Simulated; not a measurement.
Method: DFT PBE, scalar-relativistic, plane waves, PAW. All cells share a 420 eV cutoff and Γ-centred k meshes spaced at most about 0.3 Å⁻¹ (about 0.25 or finer for metals, 2π included). No spin polarisation.

Each guess is relaxed in cell and atoms at zero pressure, on a coarse mesh first where it starts far from rest and then on a converged one. The steps can't lower the symmetry of the start, but it can rise. Energies are static (0 K, no zero-point motion).

Two unrelaxed guesses for SiSn2:

A.

```
Si Sn
1.0
     0.00000    2.53271    4.32418
     2.47039    0.00000    4.32418
     2.47039    2.53271    0.00000
Si Sn
1 2
Cartesian
  2.4704 2.5327 4.3242
  1.2352 0.0000 2.1621
  1.2352 2.5327 2.1621
```

B.

```
Si Sn
1.0
     0.00000    2.52731    6.50699
     2.16900    0.00000    6.50699
     2.16900    2.52731    0.00000
Si Sn
1 2
Direct
  0.00000 0.00000 0.00000
  0.33333 0.33333 0.66667
  0.66667 0.66667 0.33333
```

Question: Do they relax into the same structure? If not, which is lower?

Answer: No. B ends lower, by 295 meV/atom. A: Fmmm at 18.0 Å³/atom → Fmmm at 29.2 Å³/atom; B: Fmmm at 23.8 Å³/atom → Fmmm at 23.9 Å³/atom. Counting Si atoms around Sn (those within 1.25 times the shortest such distance or 1.15 times the sum of covalent radii), the end of A has Sn 2 and the end of B has Sn 4. End of A. Conventional cell: a = 6.089 Å, b = 6.653 Å, c = 8.652 Å. Si has 4 Sn at 2.73 Å; Sn has 2 Si at 2.73 Å, 2 Sn at 3.04 Å and 2 Sn at 3.33 Å. End of B. Conventional cell: a = 4.862 Å, b = 5.082 Å, c = 11.625 Å. Si has 8 Sn at 2.94–3.03 Å and 4 Si at 3.52 Å; Sn has 4 Si at 2.94–3.03 Å, 1 Sn at 3.30 Å and 8 Sn at 3.50–3.58 Å.

Ends held by symmetry can be saddle points. Neither end is the lowest form computed: that has Si and Sn ordered on diamond sites, space group P-3m1 (No. 164) and lies 185 meV/atom below the better end. Even the lowest of the cells shown lies +0.30 eV/atom against the elements. Some structure types and database cells were kept out of the candidates from the start, so a known form may be missing.
